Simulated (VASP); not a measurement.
# YN in VASP: one cell, several levels of theory, part 2 of 2

VASP 6.6.1, plane waves, PAW. Earlier steps stand in the parts before.

## 3. r2SCAN

Input file INCAR:

```
ENCUT = 520.000000
SIGMA = 0.020000
EDIFF = 1.00e-07
ALGO = Normal
METAGGA = R2SCAN
PREC = Accurate
IBRION = -1
ISIF = 2
ISMEAR = -1
NBANDS = 15
NELM = 120
NSW = 0
LASPH = .TRUE.
LCHARG = .FALSE.
LWAVE = .FALSE.
LREAL = .FALSE.
```

Input file KPOINTS:

```
KPOINTS created by Atomic Simulation Environment
0
Gamma
10 10 10
0 0 0
```

Input file KPOINTS_OPT:

```
special points
7
Reciprocal
0.0000000000 0.0000000000 0.0000000000 1
0.5000000000 0.0000000000 0.5000000000 1
0.6250000000 0.2500000000 0.6250000000 1
0.3750000000 0.3750000000 0.7500000000 1
0.5000000000 0.5000000000 0.5000000000 1
0.5000000000 0.2500000000 0.7500000000 1
0.0000000000 0.5000000000 0.5000000000 1
```

Input file POSCAR:

```
Y  N
 1.0000000000000000
     0.0969309282000000    2.4470571452000001    2.4470571452000001
     2.4470571452000001    0.0969309282000000    2.4470571452000001
     2.4470571452000001    2.4470571452000001    0.0969309282000000
 Y   N
   1   1
Cartesian
  0.0000000000000000  0.0000000000000000  0.0000000000000000
  2.4955226093000000  2.4955226093000000  2.4955226093000000
```

The run is started by

```bash
mpirun -np 1 vasp_std
```

Standard output, without the iteration lines:

```text
POSCAR found type information on POSCAR Y N
 POSCAR found :  2 types and       2 ions
 -----------------------------------------------------------------------------
|                                                                             |
|                                                                             |
|     You enforced a specific xc type in the INCAR file but a different       |
|     I HOPE YOU KNOW WHAT YOU ARE DOING!                                     |
|                                                                             |
 -----------------------------------------------------------------------------

 LDA part: xc-table for (None), standard interpolation
 POSCAR, INCAR and KPOINTS ok, starting setup
 FFT: planning ... GRIDC
 FFT: planning ... GRID_SOFT
 FFT: planning ... GRID
 WAVECAR not read
 entering main loop
 Start KPOINTS_OPT (optional k-point list driver)
k-point batch [1-7\7]
```

OSZICAR:

```text
N       E                     dE             d eps       ncg     rms          rms(c)
DAV:   1     0.333660297174E+02    0.33366E+02   -0.86005E+03  3480   0.110E+03
DAV:   2    -0.387089432129E+02   -0.72075E+02   -0.65716E+02  4746   0.235E+02
DAV:   3    -0.415587254295E+02   -0.28498E+01   -0.28315E+01  4409   0.403E+01
DAV:   4    -0.415973353801E+02   -0.38610E-01   -0.38589E-01  4033   0.463E+00
DAV:   5    -0.415978321052E+02   -0.49673E-03   -0.49672E-03  4314   0.427E-01    0.364E+01
DAV:   6    -0.331217109096E+02    0.84761E+01   -0.59441E+00  4306   0.231E+01    0.346E+01
DAV:   7    -0.332963998406E+02   -0.17469E+00   -0.43979E-01  4047   0.585E+00    0.223E+01
DAV:   8    -0.333216359517E+02   -0.25236E-01   -0.11269E-01  5336   0.302E+00    0.246E+00
DAV:   9    -0.333175811623E+02    0.40548E-02   -0.15716E-02  4187   0.981E-01    0.551E-01
DAV:  10    -0.333175164399E+02    0.64722E-04   -0.13345E-03  4047   0.430E-01    0.230E-01
DAV:  11    -0.333175416170E+02   -0.25177E-04   -0.22354E-04  4103   0.150E-01    0.655E-02
DAV:  12    -0.333175300821E+02    0.11535E-04   -0.23996E-05  4404   0.520E-02    0.607E-02
DAV:  13    -0.333175320427E+02   -0.19607E-05   -0.83016E-06  4068   0.304E-02    0.861E-03
DAV:  14    -0.333175321000E+02   -0.57264E-07   -0.48252E-07  4411   0.688E-03
   1 F= -.33317532E+02 E0= -.33317532E+02  d E =-.306460E-06
       N       E                     dE             ncg
DAV:   1     0.160170832685E+04   -0.46638E+04      210
DAV:   2     0.111110702195E+04   -0.49060E+03      273
DAV:   3     0.109421281016E+04   -0.16894E+02      259
DAV:   4     0.109396653114E+04   -0.24628E+00      246
DAV:   5     0.109396458395E+04   -0.19472E-02      266
DAV:   6     0.109396455557E+04   -0.28380E-04      252
DAV:   7     0.109396455518E+04   -0.39482E-06      265
DAV:   8     0.109396455517E+04   -0.60963E-08      196
```

OUTCAR, selected sections:

```text
k-points           NKPTS =    116   k-points in BZ     NKDIM =    116   number of bands    NBANDS=     15

   NELECT =      16.0000    total number of electrons

   dimension x,y,z NGX =    28 NGY =   28 NGZ =   28
   dimension x,y,z NGXF=    56 NGYF=   56 NGZF=   56

  energy-cutoff  :      520.00
  volume of cell :       27.57
      direct lattice vectors                 reciprocal lattice vectors
     0.096930928  2.447057145  2.447057145    -0.216886429  0.208622632  0.208622632
     2.447057145  0.096930928  2.447057145     0.208622632 -0.216886429  0.208622632
     2.447057145  2.447057145  0.096930928     0.208622632  0.208622632 -0.216886429

 k-points in reciprocal lattice and weights: KPOINTS created by Atomic Simulation Env
   0.00000000  0.00000000  0.00000000       0.001
   0.10000000 -0.00000000 -0.00000000       0.006
   0.20000000 -0.00000000 -0.00000000       0.006
   0.30000000  0.00000000  0.00000000       0.006
   0.40000000 -0.00000000 -0.00000000       0.006
   0.50000000 -0.00000000  0.00000000       0.003
   0.10000000  0.10000000 -0.00000000       0.006
   0.20000000  0.10000000 -0.00000000       0.012
[... 108 more k-points ...]

 E-fermi :   4.6680

 k-point     1 :       0.0000    0.0000    0.0000
  band No.  band energies     occupation
      1     -37.5674      2.00000
      2     -16.5208      2.00000
      3     -16.4737      2.00000
      4     -16.4737      2.00000
      5      -9.4185      2.00000
      6       4.2093      2.00000
      7       4.4973      1.99961
      8       4.4973      1.99961
      9       7.4456      0.00000
     10       8.2610      0.00000
     11       8.2610      0.00000
     12       9.9495      0.00000
     13      10.2717      0.00000
     14      10.2717      0.00000
     15      16.2422      0.00000

 k-point     2 :       0.1000   -0.0000   -0.0000
  band No.  band energies     occupation
      1     -37.5510      2.00000
      2     -16.6468      2.00000
      3     -16.5218      2.00000
      4     -16.4874      2.00000
      5      -9.2084      2.00000
      6       3.7824      2.00000
      7       3.9094      2.00000
      8       4.1430      2.00000
      9       7.7300      0.00000
     10       8.3002      0.00000
     11       8.5265      0.00000
     12      10.5277      0.00000
     13      10.8368      0.00000
     14      10.8445      0.00000
     15      17.0050      0.00000

 k-point     3 :       0.2000   -0.0000   -0.0000
  band No.  band energies     occupation
      1     -37.5079      2.00000
      2     -17.0511      2.00000
      3     -16.5380      2.00000
      4     -16.5229      2.00000
      5      -8.6857      2.00000
      6       2.5988      2.00000
      7       3.0274      2.00000
      8       3.4118      2.00000
      9       8.3845      0.00000
     10       8.5929      0.00000
     11       9.2753      0.00000
     12      11.7760      0.00000
     13      12.1777      0.00000
     14      12.2236      0.00000
     15      18.7843      0.00000

 k-point     4 :       0.3000    0.0000    0.0000
  band No.  band energies     occupation
      1     -37.4539      2.00000
      2     -17.4994      2.00000
      3     -16.5662      2.00000
      4     -16.5566      2.00000
      5      -8.0706      2.00000
      6       1.3648      2.00000
      7       2.2691      2.00000
      8       2.7197      2.00000
      9       8.9754      0.00000
     10       9.6554      0.00000
     11      10.3853      0.00000
     12      12.8733      0.00000
     13      13.7636      0.00000
     14      13.8455      0.00000
     15      19.9518      0.00000

 k-point     5 :       0.4000   -0.0000   -0.0000
  band No.  band energies     occupation
      1     -37.4097      2.00000
      2     -17.8307      2.00000
      3     -16.6008      2.00000
      4     -16.5712      2.00000
      5      -7.5787      2.00000
      6       0.4819      2.00000
      7       1.7650      2.00000
      8       2.2567      2.00000
      9       9.8626      0.00000
     10      10.8963      0.00000
     11      11.5577      0.00000
     12      12.9242      0.00000
     13      15.1821      0.00000
     14      15.2881      0.00000
     15      19.7028      0.00000

 k-point     6 :       0.5000   -0.0000    0.0000
  band No.  band energies     occupation
      1     -37.3927      2.00000
      2     -17.9512      2.00000
      3     -16.6139      2.00000
      4     -16.5767      2.00000
      5      -7.3881      2.00000
      6       0.1587      2.00000
      7       1.5901      2.00000
      8       2.0959      2.00000
      9      10.4763      0.00000
     10      11.8669      0.00000
     11      12.1242      0.00000
     12      12.1256      0.00000
     13      15.8802      0.00000
     14      16.0085      0.00000
     15      18.7434      0.00000

 k-point     7 :       0.1000    0.1000   -0.0000
  band No.  band energies     occupation
      1     -37.5470      2.00000
      2     -16.6502      2.00000
      3     -16.5454      2.00000
      4     -16.5104      2.00000
      5      -9.1585      2.00000
      6       3.2576      2.00000
      7       4.1211      2.00000
      8       4.3114      2.00000
      9       7.4390      0.00000
     10       8.4847      0.00000
     11       8.8945      0.00000
     12      10.2244      0.00000
     13      10.4243      0.00000
     14      11.7864      0.00000
     15      17.1696      0.00000

 k-point     8 :       0.2000    0.1000   -0.0000
  band No.  band energies     occupation
      1     -37.5140      2.00000
      2     -16.9313      2.00000
      3     -16.5870      2.00000
      4     -16.5376      2.00000
      5      -8.7920      2.00000
      6       2.4037      2.00000
      7       3.6028      2.00000
      8       3.8017      2.00000
      9       7.4169      0.00000
     10       9.1510      0.00000
     11       9.5370      0.00000
     12      10.9225      0.00000
     13      11.1464      0.00000
     14      13.1985      0.00000
     15      18.5640      0.00000

[... the tables of k-points 9 to 116 left out ...]

  Total        2.0387814      2.0387814      2.0387814     -1.0150531     -1.0150531     -1.0150531
  in kB      118.4970015    118.4970015    118.4970015    -58.9963938    -58.9963938    -58.9963938
  external PRESSURE =     118.4970015 kB  Pullay stress =       0.0000000 kB

 POSITION                                       TOTAL-FORCE (eV/Angst)
 -----------------------------------------------------------------------------------
      0.00000      0.00000      0.00000        -0.000000      0.000000      0.000000
      2.49552      2.49552      2.49552         0.000000     -0.000000     -0.000000
 -----------------------------------------------------------------------------------
    total drift:                                0.000000      0.000000      0.000000

  FREE ENERGIE OF THE ION-ELECTRON SYSTEM (eV)
  ---------------------------------------------------
  free  energy   TOTEN  =       -33.3175321000 eV

  energy  without entropy=      -33.3175317936  energy(sigma->0) =      -33.31753195
```

Hardware: 1 MPI rank of Intel Xeon Platinum 8488C, shared host.

The levels at the points of KPOINTS_OPT are read from vasprun.xml.

Near the gap, in eV above the top of the last filled band v; c is the band after it:

| point | v−1 | v | c | c+1 |
| --- | --- | --- | --- | --- |
| Γ | 0.00 | 0.00 | 2.95 | 3.76 |
| X | -0.56 | -0.34 | 0.35 | 7.53 |
| U | -1.64 | -1.32 | 2.64 | 7.16 |
| K | -1.64 | -1.32 | 2.64 | 7.16 |
| L | -2.25 | -2.25 | 6.22 | 6.80 |
| W | -1.69 | -1.51 | 4.40 | 4.58 |

Gap with r2SCAN: 0.35 eV, valence top at Γ, conduction bottom at (0.50, 0.50, 0.00). Least direct gap: 0.69 eV. The pressure is 11.85 GPa; the forces vanish within 0.01 eV/Å.

## 4. Summary

The summary covers parts 1 to 2.

| level | gap (eV) | pressure (GPa) | unnamed code: gap (eV) | unnamed code: pressure (GPa) |
| --- | --- | --- | --- | --- |
| PBE | -0.04 | 12.14 | -0.04 | 12.37 |
| r2SCAN | 0.35 | 11.85 | 0.34 | 11.78 |

A negative gap is an overlap of bands.

In words: The gap spans -0.04 eV (PBE) to 0.35 eV (r2SCAN). The two programs agree on the gap within 0.02 eV, far less than the spread between functionals. The two codes have different PAW datasets and cutoffs.

Wall-clock times with 2 atoms in the input: PBE single point, 67 s; r2SCAN single point, 3.2 min. They ran on one MPI rank of Intel Xeon Platinum 8488C. Each time covers all that its run computed. The machines were shared with other jobs.
